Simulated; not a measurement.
This input for YC (zincblende structure) was spoiled on purpose:

```yaml
crystal:
  lattice:
    - [0.0, 2.7246330025, 2.7246330025]
    - [2.7246330025, 0.0, 2.7246330025]
    - [2.7246330025, 2.7246330025, 0.0]
  atoms:
    - { symbol: "Y", position: [0.0, 0.0, 0.0] }
    - { symbol: C, position: [0.25, 0.25, 0.25] }
basis:
  ecutwfc: 420
  ecutrho_ratio: 4
kpoints:
  mp_grid: { grid: [12, 12, 12] }
hamiltonian:
  xc: pbe
  pseudopotentials: { kind: nc }
scf:
  occupations: { method: gaussian, width: 0.05 }
  max_iter: 100
output:
  forces: true
  stress: true
magnetization:
  spin_polarized: true
  spin_orbit: true
```

Launched as:
```sh
dft run input.yaml --threads 2 --pin off --max-ram 2662MiB --backend cpu --events-out ev --progress --plain --runs-dir out
```

Task: What is wrong with it?

Result: Spin-orbit coupling on scalar files. Against the sound input: magnetization: {"spin_polarized": true, "spin_orbit": true}; hamiltonian.pseudopotentials: {"kind": "nc"} (the cap on iterations is only a precaution).

What the program printed:

```
Error: 2 input errors — fix all and re-run
  1. inconsistent input (magnetization.spin_orbit, magnetization.noncollinear): true requires noncollinear: true — spin–orbit coupling acts on 2-spinor wavefunctions; set both flags
  2. inconsistent input (magnetization.spin_orbit, hamiltonian.pseudopotentials.kind): true requires a fully-relativistic hamiltonian.pseudopotentials.kind (nc_fr or paw_fr), or kind: all_electron without datasets and paw, which then solves Dirac's equation on LAPW. paw_fr resolves this project's PAW files (source: dft) by j as it reads them
```

The input was refused before any iteration. Cost: 0.02 s on 2 threads of Arm Neoverse V2, on a shared host, peak memory 0.031 GiB. The run before the change (PBE, 420 eV, 12×12×12 mesh) gave:

| run | P (GPa) | gap on the mesh (eV) | cell moment (μB) | largest force component (eV/Å) |
| --- | --- | --- | --- | --- |
| sound | 0.0 | metal | – | 0.000 |

The cell came from substitution into a structure type; whether the compound takes it is for experiment to say.

Of that run: The cell is a metal with an odd number of electrons, and spin polarisation wasn't tried.
